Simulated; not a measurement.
Na2S: reading a single point

```
S Na
1.0
     0.00000    3.36465    3.36465
     3.36465    0.00000    3.36465
     3.36465    3.36465    0.00000
S Na
1 2
Direct
  0.00000 0.00000 0.00000
  0.25000 0.25000 0.25000
  0.75000 0.75000 0.75000
```

The numbers come from plane-wave PAW DFT: r2SCAN, no spin polarisation, 500 eV, 7×7×7 Γ-centred k points, gaussian occupations (width 0.0397 eV). Nothing was relaxed.

Q: Which element gives electrons and which takes them?

A: Bader charges in e: Na +0.84, S -1.68. In the mean Na gives up most and S takes most.

Q: What do density and ELF say about some of the short contacts?

A: S–Na at 2.91 Å: least valence density 0.09 e/Å³ and ELF 0.03 there, a closed-shell (ionic or weak) contact. Na–Na at 3.36 Å: least valence density 0.03 e/Å³ and ELF 0.03 there, so no covalent bond. These are pseudo-fields; inside the PAW spheres they differ from the all-electron ones.

Q: What is the formation energy?

A: -1.25 eV an atom against the elements' usual phases (free molecules for gases, crystals otherwise, with no correction for O₂ or N₂), so it is bound against them; other compounds may still compete. Relaxing would lower it.

Q: Is the cell too large or too small?

A: The pressure is -2.5 GPa (compression positive), so with the atoms held at these fractions the cell would first shrink.

Q: Metal or insulator? Give the gap.

A: The gap is 2.76 eV, direct at the points sampled.

Q: What is the character of the valence top and the conduction bottom?

A: Within 0.7 eV of the edges, the states project mainly on S p (96 %) below the gap and on Na s (66 %) and S s (22 %) above it.

Origin: a known structure type with other elements, at an estimated volume, so it need not be a known compound.

Cost: the run behind this (3 atoms in its input) took 15 s on one thread (processor not recorded). The program was a development build.
